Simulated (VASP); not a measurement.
A run of VASP 6.6.1 is set up as follows.

The input INCAR:

```
SYSTEM = Cl
  PREC = Accurate
  ENCUT = 400
  EDIFF = 1E-6
  ISMEAR = 0
  SIGMA = 0.01
  LREAL = .FALSE.
  LASPH = .TRUE.
  NELM = 80
  ALGO = Fast
  ISIF = 2
  LWAVE = .FALSE.
  LCHARG = .FALSE.
  GGA = PE
  IVDW = 11
  ISYM = 0
```

Contents of KPOINTS:

```
regular mesh
0
G
  1 1 1
  0 0 0
```

POSCAR

```
Cl                                      
1.0
   12.2435518912      0.0000000000      0.0000000000
    0.0000000000     12.7435518912      0.0000000000
    0.0000000000      0.0000000000     13.2435518912
  Cl            
     2
Selective dynamics
Direct
     0.5070694910999975    0.4647347348999986    0.5658264453999990   F   F   F
     0.4930923196144288    0.5422085986833837    0.4356922929697721   T   T   T
```

Potentials or basis: VASP PAW PBE potentials, release 64 (Cl).

Run with:

```bash
$ cat potpaw_PBE.64/Cl/POTCAR > POTCAR
$ mpirun -np 4 vasp_gam > vasp.out
```

Question: What does it give for the dispersion energy per atom?

Answer: 0.000 eV.

Question: What does it give for the gap between the frontier levels?

Answer: 3.06 eV.

Forces in eV/Å, atoms in the order of the input:
```
Cl   0.001 -0.001  0.002
Cl  -0.001  0.001 -0.002
```

Expect the measured gap to be larger: semilocal functionals such as PBE lack the derivative discontinuity.

Cost: the PBE+D3 single point behind this (2 atoms in its input) took 21 s (wall time) on 4 MPI ranks of Intel Xeon Platinum 8488C (Sapphire Rapids). The host was shared with other jobs.
